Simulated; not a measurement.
## zincblende-structured BiRh

The computed numbers are results of PBE, scalar-relativistic (no spin polarisation) in a plane-wave PAW code at 420 eV, 10×10×10 k-mesh, Gaussian smearing of 0.05 eV; PAW files: the program's generated set soft_2.

```
Rh Bi
1.0
     0.00000    3.05236    3.05236
     3.05236    0.00000    3.05236
     3.05236    3.05236    0.00000
Rh Bi
1 1
Direct
  0.00000 0.00000 0.00000
  0.25000 0.25000 0.25000
```

This is a trial structure; measured cells of the compound in the Crystallography Open Database are in space group P63/mmc.

The cell is relaxed to zero pressure at this level.

Path: Γ–X–U | K–Γ–L–W–X, with Γ = (0.000, 0.000, 0.000), X = (-0.500, -0.500, 0.000), U = (-0.375, -0.375, 0.250), K = (-0.375, 0.000, 0.375), L = (0.000, 0.000, 0.500), W = (-0.500, -0.250, 0.250) in reciprocal vectors of the calculation's cell.

Question: Is it a metal or an insulator, and if it has a gap, where are the band edges on this path?

Answer: A metal: bands cross the Fermi level.

Levels between -6 and 6 eV from the Fermi level at the path's named points:
| point | below E_F (eV) | above E_F (eV) |
| --- | --- | --- |
| Γ | -3.18 -3.18 -3.18 -1.61 -1.61 | 3.01 4.29 4.29 4.29 |
| X | -4.22 -2.23 -2.23 -1.67 -1.54 -0.88 0.00 0.00 | 4.46 5.39 |
| U and K | -3.80 -2.52 -2.50 -1.90 -1.61 -1.06 -0.33 | 0.79 5.07 |
| L | -3.83 -2.92 -2.92 -1.56 -1.56 -1.31 | 2.38 2.38 4.32 |
| W | -3.49 -3.14 -2.26 -1.64 -1.29 -1.16 -0.90 | 0.39 |

These numbers lack spin–orbit coupling.

Run time: the PBE single point behind this (2 atoms in its input) took 19 s of wall time on 2 threads of Arm Neoverse V2, with a peak memory of 0.4 GiB. The command was `dft run input.yaml --threads 2 --pin off --max-ram 2662MiB --backend cpu --events-out ev --progress --plain --runs-dir out`. The host was shared, and the program was a development build.
